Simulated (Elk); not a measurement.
**Turning relativity up and down in Bi (bcc type)**

```
Bi
1.0
    -2.00000    2.00000    2.00000
     2.00000   -2.00000    2.00000
     2.00000    2.00000   -2.00000
Bi
1
Direct
  0.00000 0.00000 0.00000
```

The cell is a prototype at a set volume, not relaxed; it needn't be the stable phase.

Computed with Elk 11.2.3 (with local patches); functional PBE, with spin–orbit coupling. Settings: a Γ-centred 14×14×14 k mesh, Fermi–Dirac smearing of 0.082 eV, R·Kmax = 7.5, lmax = 8, sphere radii Bi 2.60 bohr, no spin polarisation. Methods: all-electron APW+lo with Dirac cores.

Elk adds spin–orbit coupling in a second variation, which leaves splittings of heavy p states low (gaps of thallium halides came out 0.2 eV above those of Dirac's equation). Elk's basis wasn't converged run by run.

The speed of light is multiplied by the factor in the first column at a fixed cell: 100 is the non-relativistic limit, and factors under 1 make relativity stronger than in nature. Core levels are depths below the Fermi level (valence top where gapped); d and s states are counted within 12 eV under the Fermi level.

| c/c0 | N(EF), interpolated DOS (states/eV/atom) | Bi 5s (eV) | Bi 5p splitting (eV) | filled s in the sphere (e) | sphere electrons − Z, Bi |
| --- | --- | --- | --- | --- | --- |
| 1 | 0.69 | 153.0 | 24.64 | 1.39 | -2.367 |
| 1.5 | 0.70 | 133.3 | 9.18 | 1.35 | ? |
| 3 | 0.69 | 124.0 | 2.09 | 1.26 | -2.661 |
| 100 | 0.68 | 121.3 | 0.00 | 1.22 | -2.695 |

Problem. Give the missing entry: row "1.5", column "sphere electrons − Z, Bi".

Solution. -2.557.

Timing: 4 timed runs behind this took 83 s to 1.8 min of wall time each, on one thread of Intel Xeon 6975P-C (Granite Rapids). Launch command: `OMP_NUM_THREADS=1 elk`. The hosts were shared with other jobs.
